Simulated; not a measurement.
# MgZnO2 (ordered alloy on rocksalt lattice): Wannier functions and tight-binding models, part 4 of 4

Aim: build maximally localised Wannier functions for MgZnO2 (ordered alloy on rocksalt lattice) from several sets of trial orbitals, and check spreads and centres, and how well the models interpolate the bands. Plan: PBE, anion s p, 6×6×4; PBE, anion s p, 4×4×4; PBE, anion s p, 8×8×6; PBE, anion p, 6×6×4; PBE, metal d and anion p, 6×6×4; PBE, metal d, 6×6×4; r2SCAN, anion s p, 6×6×4; r2SCAN, metal d, 6×6×4; HSE06, anion s p, 6×6×4; HSE06, anion p, 6×6×4 (level, trial orbitals, Wannier mesh).

unnamed code; plane waves, PAW. Earlier steps stand in the parts before.

### Step 11. HSE06, anion p, 6×6×4

Contents of input.yaml:

```yaml
crystal:
  lattice:
    - [2.9993138504, 0.0, 0.0]
    - [0.0, 2.9993138504, 0.0]
    - [0.0, 0.0, 4.2340485933]
  atoms:
    - { symbol: Mg, position: [0.0, 0.0, 0.0] }
    - { symbol: O, position: [0.0, 0.0, 0.5] }
    - { symbol: Zn, position: [0.5, 0.5, 0.5] }
    - { symbol: O, position: [0.5, 0.5, 0.0] }
kpoints:
  mp_grid: { grid: [6, 6, 4] }
  band_path:
    path:
      - [0.0, 0.0, 0.0]
      - [0.0, 0.5, 0.0]
      - [0.5, 0.5, 0.0]
      - [0.0, 0.0, 0.5]
      - [0.0, 0.5, 0.5]
      - [0.5, 0.5, 0.5]
    npoints: 1
hamiltonian:
  xc: hse06
scf:
  occupations: { method: fixed }
  n_extra_bands: 6
output:
  forces: false
  stress: false
  eigenvalues: true
  wannier:
    kmesh: [6, 6, 4]
    projections: [{ species: O, l: p, shell: 2 }]
    minimise: true
    write_hr: true
    conv_tol: 1.0e-08
    max_iter: 3000
  write_density: true
  write_potential: true
  elf: true
  volumetric_format: npy
```

Started as:

```bash
$ dft run input.yaml --threads 4 --pin off --max-ram 3686MiB --backend cpu --events-out ev --progress --plain --runs-dir out
```

The log of the run:

```text
Warning: RAYON_NUM_THREADS=4 ignored (pool sized by the plan → 4); use --threads N
scf.n_extra_bands = 6 over 17 filled bands (N_el = 34.0): the run solves 23 bands
Engine: dft, aarch64-unknown-linux-gnu
Pseudopotentials: kind: paw
Pseudopotential: Mg, paw, valence charge 10, recommended cutoff 420 eV (normal), Mg.paw
Pseudopotential: O, paw, valence charge 6, recommended cutoff 420 eV (normal), O.paw
Pseudopotential: Zn, paw, valence charge 12, recommended cutoff 420 eV (normal), Zn.paw
Functional definition: HSE06
  parameter a = 0.25
  parameter omega = 0.11/bohr
  exchange = pbe_x - a*pbe_x_sr(omega) + a*exact_x_sr(omega)
  correlation = pbe_c
davidson cushion auto → on  (no smearing: the cushion is to keep the highest requested band from converging to the state above it; pin scf.eigensolver.cushion to override)
Crystal: 4 atoms, lattice volume = 38.089 Å³
Basis set: ecut = 420 eV, 727 PW (Γ)
Bands: 23, of which v1, the nominal top of the filled ones, is band 17 counted from 1 (16 counted from 0)
Symmetry: 16 space group operations
Space group: P4/mmm (ITA 123), of the structure as read, at distance tolerance 3.4e-5 Å
k-points: 30 of 144
Non-local potential: Mg, projectors of the file, l = 0: 3, l = 1: 2, l = 2: 1
Non-local potential: O, projectors of the file, l = 0: 2, l = 1: 2, l = 2: 1
Non-local potential: Zn, projectors of the file, l = 0: 2, l = 1: 2, l = 2: 3, l = 3: 1
PAW form: soft (Blöchl's): semilocal exchange-correlation on the pseudo side does not see the compensation charge
PAW frozen core: Mg, regenerated for the run's functional, and the local potential with it (the file was generated under x = pbe(κ = 0.804, μ = 0.2195149727645171), c = pbe(β = 0.06672455060314922))
PAW frozen core: O, regenerated for the run's functional, and the local potential with it (the file was generated under x = pbe(κ = 0.804, μ = 0.2195149727645171), c = pbe(β = 0.06672455060314922))
PAW frozen core: Zn, regenerated for the run's functional, and the local potential with it (the file was generated under x = pbe(κ = 0.804, μ = 0.2195149727645171), c = pbe(β = 0.06672455060314922))
PAW one-centre angular grid: Mg, 110 points (default); XC on 96 Gauss nodes
PAW one-centre angular grid: O, 110 points (default); XC on 96 Gauss nodes
PAW one-centre angular grid: Zn, 590 points (default); XC on 64 Gauss nodes
Initial density: superposition of atomic densities (neutral atoms: chi_scale 0, normalization atom), corrected by the library's trained network
Initial wavefunctions: pseudopotential atomic-orbital guess
Functional: x = pbe(κ = 0.804, μ = 0.2195149727645171), c = pbe(β = 0.06672455060314922), warm-up for x = pbe(κ = 0.804, μ = 0.2195149727645171) + 0.25 (exact − pbe) at short range (hse, ω = 0.20786987370883472 Å⁻¹), c = pbe(β = 0.06672455060314922); HSE06 as pw.x's `hse` composes it (authors' and Libxc's form: `xc: wpbeh`)
SCF iter   1: F=—  HF=-6380.681095 eV  |F-HF|=—  |Δ(HF+E_count)|=         —  Δρ=2.98e-3  dr2=1.67e-3  ethr=1.77e-3  ⟨swp⟩=8.4  Hψ=3305  notcnv=0
preconditioner: auto → none  [insulator: Δε(μ)=1.682 eV  Ē_g=15.814 eV  n_scr=14 (ndim 8)  ℏωp=30.7 eV  f_vac=0.000]
SCF iter   2: F=—  HF=-6380.681216 eV  |F-HF|=—  |Δ(HF+E_count)|=   1.21e-4  Δρ=1.30e-3  dr2=4.46e-4  ethr=4.90e-6  ⟨swp⟩=4.1  Hψ=2501  notcnv=0  defer=2
iter 3 solved again at ethr=5.74e-8 eV; its pass at ethr=1.31e-6 eV (dr2=1.95e-5 eV) is discarded
SCF iter   3: F=-6380.681042 eV  HF=-6380.680987 eV  |F-HF|=5.49e-5  |Δ(HF+E_count)|=   2.29e-4  Δρ=3.71e-4  dr2=1.96e-5  ethr=5.74e-8  ⟨swp⟩=2.1  Hψ=3562  notcnv=0
SCF 1 stopped early in 3 iterations: F = -6380.681042 eV  dr2 = 1.96e-5
Initial density: handed on by an earlier stage of this run
Initial wavefunctions: those handed on with the density
Functional: x = pbe(κ = 0.804, μ = 0.2195149727645171) + 0.25 (exact − pbe) at short range (hse, ω = 0.20786987370883472 Å⁻¹), c = pbe(β = 0.06672455060314922); HSE06 as pw.x's `hse` composes it (authors' and Libxc's form: `xc: wpbeh`)
Exchange kernel: α = 0.2500, screened, ω = 0.2079 Å⁻¹, Wigner–Seitz truncation, v(0) = 1041.2961 eV·Å³, q-mesh 6×6×4, nearest image of the exchange supercell L = 16.94 Å, pair-density grid 15×15×24, without the augmentation charges, whose exchange is taken in its separable form by FFT convolution over the k-point mesh (sized by the pseudopotential files, 24×24×30 at the most), smooth part of the exact exchange by density-matrix convolution
Frozen-core exchange: fock
SCF iter   1: F=—  HF=-6380.822235 eV  |F-HF|=—  |Δ(HF+E_count)|=         —  Δρ=2.09e-2  dr2=8.05e-2  ethr=5.75e-7  ⟨swp⟩=6.6  Hψ=3563  notcnv=0
preconditioner: auto → none  [insulator: Δε(μ)=3.494 eV  Ē_g=18.714 eV  n_scr=14 (ndim 8)  ℏωp=30.7 eV  f_vac=0.000]
SCF iter   2: F=—  HF=-6380.795796 eV  |F-HF|=—  |Δ(HF+E_count)|=   2.64e-2  Δρ=4.03e-3  dr2=5.14e-3  ethr=5.75e-7  ⟨swp⟩=5.0  Hψ=2882  notcnv=0
SCF iter   3: F=—  HF=-6380.807960 eV  |F-HF|=—  |Δ(HF+E_count)|=   1.22e-2  Δρ=5.12e-3  dr2=4.36e-3  ethr=5.75e-7  ⟨swp⟩=4.3  Hψ=2726  notcnv=0
SCF iter   4: F=—  HF=-6380.807205 eV  |F-HF|=—  |Δ(HF+E_count)|=   7.55e-4  Δρ=1.86e-3  dr2=5.23e-4  ethr=5.75e-7  ⟨swp⟩=4.0  Hψ=2327  notcnv=0
SCF iter   5: F=—  HF=-6380.807705 eV  |F-HF|=—  |Δ(HF+E_count)|=   5.00e-4  Δρ=6.90e-4  dr2=1.03e-4  ethr=5.75e-7  ⟨swp⟩=3.2  Hψ=1814  notcnv=0
SCF iter   6: F=—  HF=-6380.807662 eV  |F-HF|=—  |Δ(HF+E_count)|=   4.20e-5  Δρ=2.29e-4  dr2=2.10e-5  ethr=2.92e-7  ⟨swp⟩=3.3  Hψ=2030  notcnv=0
SCF iter   7: F=-6380.807657 eV  HF=-6380.807657 eV  |F-HF|=4.09e-8  |Δ(HF+E_count)|=   5.34e-6  Δρ=3.41e-5  dr2=4.27e-6  ethr=4.95e-8  ⟨swp⟩=3.0  Hψ=1727  notcnv=0
SCF 2 stopped early in 7 iterations: F = -6380.807657 eV  dr2 = 4.27e-6
hybrid outer 1: dexx = +1.600e-2 eV, tail = 8.44e-5 eV
Exchange kernel: α = 0.2500, screened, ω = 0.2079 Å⁻¹, Wigner–Seitz truncation, v(0) = 1041.2961 eV·Å³, q-mesh 6×6×4, nearest image of the exchange supercell L = 16.94 Å, pair-density grid 15×15×24, without the augmentation charges, whose exchange is taken in its separable form by FFT convolution over the k-point mesh (sized by the pseudopotential files, 24×24×30 at the most), smooth part of the exact exchange by density-matrix convolution
Frozen-core exchange: fock
SCF iter   1: F=—  HF=-6380.806900 eV  |F-HF|=—  |Δ(HF+E_count)|=         —  Δρ=1.16e-4  dr2=2.86e-6  ethr=1.24e-6  ⟨swp⟩=2.7  Hψ=1561  notcnv=0
preconditioner: auto → none  [insulator: Δε(μ)=3.497 eV  Ē_g=18.561 eV  n_scr=14 (ndim 8)  ℏωp=30.7 eV  f_vac=0.000]
iter 2 solved again at ethr=5.85e-10 eV; its pass at ethr=7.75e-9 eV (dr2=1.99e-7 eV) is discarded
SCF iter   2: F=—  HF=-6380.806901 eV  |F-HF|=—  |Δ(HF+E_count)|=   4.13e-7  Δρ=2.74e-5  dr2=3.78e-7  ethr=5.85e-10  ⟨swp⟩=2.0  Hψ=3820  notcnv=0
SCF iter   3: F=-6380.806902 eV  HF=-6380.806902 eV  |F-HF|=4.20e-8  |Δ(HF+E_count)|=   9.93e-7  Δρ=1.62e-5  dr2=6.05e-8  ethr=5.83e-10  ⟨swp⟩=3.8  Hψ=2098  notcnv=0  defer=1
SCF 3 converged in 3 iterations: F = -6380.806902 eV  dr2 = 6.05e-8
hybrid outer 2: dexx = +1.023e-6 eV, tail = 1.88e-7 eV, Δε = 5.97e-3 eV (about 4.08e-4 eV left of the loop's levels)
NSCF: frozen V_eff on 6 k-points
NSCF: frozen V_eff on 34 k-points
the Wannier pass solved 34 of the 144 points of its mesh, and has the states at the others by symmetry: states obtained by the crystal's operations at points that were solved too leave a residual of 1.81e-13 eV (read by the count's bands and the next), within 6.67e-6 eV
hybrid SCF converged: 2 outer / 10 inner (+3 warm-up), last move |dexx| = 1.02e-6 eV, tail = 1.88e-7 eV
Stability not checked: this state was not tested for a lower state beside it, because the functional holds exact exchange (a hybrid, or Hartree-Fock), whose exchange loop this test does not read (fock_operator; see scf.lower_state_search)
Free energy (F): -6380.806902 eV
Frozen-core exchange: fock
Harris-Foulkes:  -6380.806902 eV  (|F-HF|=4.20e-8)
Internal energy: -6380.806902 eV  (E = F + TS)
E sigma→0 (E₀):  -6380.806902 eV
Fermi energy:    8.497286 eV
--- Per-component energies (eV) ---
  E_band       = -295.854978
  E_kinetic    = 564.327093
  E_local      = -3323.419818  (includes V_loc(G=0)·N_el)
  E_nonlocal   = 813.671348
  E_hartree    = 1266.873421
  E_xc         = -252.091564
  E_vxc        = -223.466828  (∫ρ·V_xc dr)
  E_exx        = -132.962227  (= α·E_x^exact, valence–valence)
  E_paw        = -2376.351020  (= ΣΔE_a)
  E_vpaw       = -394.804895  (= ΣTr[D̂ρ^β])
  E_aug_tail   = 0.004519  (compensation charges beyond the density's cutoff)
  E_ewald      = -2941.411119
  E_core_change = 0.552466  (= ΣΔE_core)
  E_smearing   = -0.000000  (= −TS)
  E_closure    = -0.000000  (closes the sum)
  Σ components = -6380.806902   (vs F -6380.806902, Δ=9.09e-13)
--- Band table (eV; the first three rows and the last of 30) ---
  k-point 0: bands = ["-69.2524", "-34.1640", "-34.1451", "-34.1451", "-11.5645", "-9.9661", "2.0717", "2.5147", "2.5560", "2.5560", "2.7829", "2.8222", "5.7488", "5.7488", "7.2816", "7.2978", "7.2978", "11.9943", "17.5462", "19.5720", "22.1074", "26.6477", "26.6477"]
  k-point 1: bands = ["-69.2524", "-34.1649", "-34.1451", "-34.1451", "-11.3336", "-10.1811", "1.7759", "2.0751", "2.4932", "2.4932", "2.5151", "3.9154", "5.9829", "5.9829", "6.4141", "7.1291", "7.1291", "13.5151", "17.7463", "19.9025", "21.9478", "24.6088", "26.0787"]
  k-point 2: bands = ["-69.2524", "-34.1658", "-34.1451", "-34.1451", "-10.8827", "-10.6177", "1.3815", "2.0786", "2.4345", "2.4345", "2.5155", "4.5370", "5.5978", "6.3254", "6.3254", "6.8488", "6.8488", "15.5519", "17.0506", "20.4063", "23.1460", "23.3064", "24.0911"]
  k-point 29: bands = ["-69.2472", "-34.1785", "-34.1785", "-34.1583", "-9.9997", "-9.7787", "1.6466", "1.9438", "1.9438", "2.8376", "3.0155", "3.7975", "3.7975", "4.9716", "4.9716", "5.4585", "6.1783", "17.8126", "20.4631", "20.4631", "21.4777", "21.9119", "21.9119"]
Wannier search: line search 1 of at most 3000: gauge-dependent spread (as the search counts it) 0.1094035 Å², largest recent change 2.0e-2 Å² and fall left 6.1e-6 Å² against conv_tol 1.0e-8 Å², 0 stops escaped
```

It took 93 s on 4 threads of Arm Neoverse V2, shared host; peak memory 1.3 GiB.

wannier.win names the bands that the functions span: combinations of 7-17 (counted from 1; 17 are filled). Combinations are drawn from entangled bands, so such a model needn't follow any one band.

The head of wannier.spreads.toml:

```toml
omega_i_ang2 = 8.791326543455305
omega_d_ang2 = 0.000000000000000000000005862378966575651
omega_od_ang2 = 0.10939403032927043
omega_total_ang2 = 8.900720573784575
least_projectability = 0.7471901564424054
b_vectors_match_mmn = true
n_iter = 7
converged = true
rejected_fitted_steps = 0
```

The functions (centres in Å, on-site energies from the top of the filled bands):

```tsv
n	x	y	z	spread (Å²)	on-site (eV)	nearest atoms	distance (Å)
1	0.000	0.000	2.117	1.226	-2.838	O2	0.00
2	0.000	0.000	2.117	1.802	-2.819	O2	0.00
3	0.000	0.000	2.117	1.802	-2.819	O2	0.00
4	1.500	1.500	0.000	1.803	-2.795	O4	0.00
5	1.500	1.500	0.000	1.134	-2.918	O4	0.00
6	1.500	1.500	0.000	1.134	-2.918	O4	0.00
```

### Step 12. Comparison

```tsv
run	functions	total spread (Å²)	invariant part (Å²)	mean spread (Å²)	largest miss of a band (eV)	time
PBE, anion s p, 6×6×4	8	11.309	10.255	1.414	0.58	1.6 s
PBE, anion s p, 4×4×4	8	9.800	8.788	1.225	0.58	1.3 s
PBE, anion s p, 8×8×6	8	13.420	12.302	1.678	0.63	2.4 s
PBE, anion p, 6×6×4	6	11.189	10.999	1.865	0.63	1.3 s
PBE, metal d and anion p, 6×6×4	11	7.531	7.390	0.685	0.05	1.5 s
PBE, metal d, 6×6×4	5	7.009	6.841	1.402	0.61	1.4 s
r2SCAN, anion s p, 6×6×4	8	10.942	9.925	1.368	0.66	3.2 s
r2SCAN, metal d, 6×6×4	5	6.867	6.707	1.373	0.70	3.1 s
HSE06, anion s p, 6×6×4	8	9.330	8.403	1.166	not checked	90 s
HSE06, anion p, 6×6×4	6	8.901	8.791	1.483	not checked	93 s
```

### Step 13. Results

This closing draws on all 4 parts.

| quantity | value |
| --- | --- |
| total spread, PBE, anion s p, 6×6×4 | 11.31 Å² over 8 functions |
| total spread, PBE, anion s p, 4×4×4 | 9.80 Å² over 8 functions |
| total spread, PBE, anion s p, 8×8×6 | 13.42 Å² over 8 functions |
| total spread, PBE, anion p, 6×6×4 | 11.19 Å² over 6 functions |
| total spread, PBE, metal d and anion p, 6×6×4 | 7.53 Å² over 11 functions |
| total spread, PBE, metal d, 6×6×4 | 7.01 Å² over 5 functions |
| total spread, r2SCAN, anion s p, 6×6×4 | 10.94 Å² over 8 functions |
| total spread, r2SCAN, metal d, 6×6×4 | 6.87 Å² over 5 functions |
| total spread, HSE06, anion s p, 6×6×4 | 9.33 Å² over 8 functions |
| total spread, HSE06, anion p, 6×6×4 | 8.90 Å² over 6 functions |
| centres of the first set | 0.27 to 0.35 Å from the nearest atom |

With PBE, anion s p, 6×6×4 the 8 functions move off the atoms, with a mean spread of 1.41 Å²; 91 % of the total is gauge invariant. The total spread goes from 9.80 Å² on 4×4×4 to 13.42 Å² on 8×8×6: finite differences in k understate it on coarse meshes, while the largest miss of a band goes from 0.58 to 0.63 eV. On one set and mesh the functional gives 11.31 (PBE), 10.94 (r2SCAN), 9.33 (HSE06) Å².
